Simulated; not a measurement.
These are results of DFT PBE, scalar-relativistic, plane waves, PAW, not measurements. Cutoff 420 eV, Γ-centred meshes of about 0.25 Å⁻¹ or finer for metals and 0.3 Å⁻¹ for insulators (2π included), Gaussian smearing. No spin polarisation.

Relaxed forms of ZnS4:

Cell 1.

```
Zn S
1.0
     3.20766   -2.40568    0.00000
     3.20766    2.40568    0.00000
    -2.27982    0.00000    7.15651
Zn S
1 4
Direct
  0.03181 0.96819 0.00000
  0.43937 0.00311 0.82287
  0.66162 0.63169 0.59303
  0.99689 0.56063 0.17713
  0.36831 0.33838 0.40697
```

Cell 2.

```
Zn S
1.0
     4.24550    0.00000    0.00000
     0.00000    6.44548    0.00000
    -1.77780    0.00000    4.44142
Zn S
1 4
Direct
  0.50000 0.50000 0.00000
  0.31722 0.26067 0.29639
  0.31722 0.73933 0.29639
  0.68278 0.26067 0.70361
  0.68278 0.73933 0.70361
```

**Question.** Order them by Kohn–Sham gap, widest first, and say which is lowest in energy.

**Answer.** Gaps on the mesh: 1.45 eV for cell 1, none for cell 2. Lowest in energy is cell 1; cell 2 lies 122 meV/atom higher. The lowest form also has the widest gap. Counting S atoms around Zn (those within 1.25 times the shortest such distance or 1.15 times the sum of covalent radii, 1.27 where that leaves under three): cell 1 (C2, 22.1 Å³/atom) has Zn 4 and S–S units of three or more atoms (shortest 1.97 Å); cell 2 (P2/m, 24.3 Å³/atom) has Zn 4 and S–S pairs (shortest 1.99 Å).

Gaps are read on each cell's k mesh and can be smaller between its points; Kohn–Sham gaps at this level usually fall short of measured ones, and a small gap can close altogether. Weakly bound directions are ill-defined at this level, which has no dispersion term (P2/m), and this can change margins and order among such cells. With atoms moved at random, cell 1 came back. Cell 2 had no clear such test and can be a saddle point. Some candidate types were left out of the draw beforehand, so a known form may be missing.

The gap and the energy order both follow from how the sulfur atoms are linked. In cell 1 the coordinates show four-atom chains whose end atoms bind Zn. With Zn as a d¹⁰ dication, each chain is a tetrasulfide dianion with all electrons paired, which accounts for the 1.45 eV gap. Cell 2 has the same composition but two separate S–S pairs per Zn, so each pair carries only one negative charge and its π* shell holds an odd electron. The resulting partly filled bands explain the missing gap. Joining two such radical anions through a further S–S bond gives the chain of cell 1, probably the main source of its 122 meV/atom advantage. Zn geometry may add to this: the four neighbours lie in a plane in cell 2 but are roughly tetrahedral in cell 1, and a filled d shell gives no ligand-field preference for the planar arrangement. The metallic character of cell 2 is not settled, since spin ordering on the S–S pairs could open a gap and lower its energy.

Wall-clock times, where recorded: PBE cell relaxation (2 runs, 5 atoms), 2.9 to 6 min each on one thread; PBE phonon run, 8.3 min on 3 threads. They ran on Arm Neoverse V1. Launch command of the longest: `dft run input.yaml --threads 3 --pin off --max-ram 7680MiB --backend cpu --events-out ev --progress --plain --runs-dir out`. The times give a sense of scale, and aren't a controlled comparison. The hosts were shared with other jobs. The program was a development build.
